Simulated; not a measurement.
# Structure relaxation of Zr2AuO3

These are results of DFT PBE, scalar-relativistic, plane waves, PAW, not measurements. Cutoff 420 eV, Γ-centred k mesh, Gaussian smearing, no spin polarisation in the final step.

The start puts Zr2AuO3 on the sites of a reported LaAl3Pd2 cell (P6/mmm, No. 191), with Au in place of La, Zr in place of Pd, O in place of Al, at a guessed volume.

```xyz
6
Lattice="4.8024 0.0000 0.0000 -2.4012 4.1590 0.0000 0.0000 0.0000 3.6851" Properties=species:S:1:pos:R:3 pbc="T T T"
Zr    0.0000    2.7726    0.0000
Zr    2.4012    1.3863    0.0000
Au    0.0000    0.0000    0.0000
O     2.4012    0.0000    1.8425
O     1.2006    2.0795    1.8425
O    -1.2006    2.0795    1.8425
```

Cell and atoms relax at zero pressure; the relaxation can't lower the symmetry of the start. After a coarse first stage the cell is made exact in the group found at 0.06 Å.

Formation energies are uncorrected and refer to the elements' standard structures at the same level (O₂ as a molecule).

What does it relax into?

It keeps P6/mmm (No. 191), but not the shape of the type it started on. Conventional cell: a = 5.643 Å, c = 2.946 Å. Around Zr lie 6 O at 2.20 Å; Au has 2 Au at 2.95 Å, 12 O at 3.18 Å and 6 Zr at 3.26 Å; O has 4 Zr at 2.20 Å.

```
Zr Au O
1.0
     5.64259    0.00000    0.00000
    -2.82130    4.88663    0.00000
     0.00000    0.00000    2.94588
Zr Au O
2 1 3
Cartesian
  0.0000 3.2578 0.0000
  2.8213 1.6289 0.0000
  0.0000 0.0000 0.0000
  2.8213 0.0000 1.4729
  1.4106 2.4433 1.4729
  -1.4106 2.4433 1.4729
```

What are its volume, energy, density and gap?

The volume per atom is 13.54 Å³ and the density is 8.74 g/cm³. The energy over the elements is -2.35 eV/atom and the gap on the 12×12×12 mesh is 0 eV (a metal).

The final run used a 12×12×12 mesh on its 6-atom cell and 0.10 eV smearing. The k mesh leaves about 4 meV/atom of noise in metals. Spin–orbit coupling is left out. A structure relaxed within its symmetry needn't be a true minimum. The steps took about 3 core-minutes in all.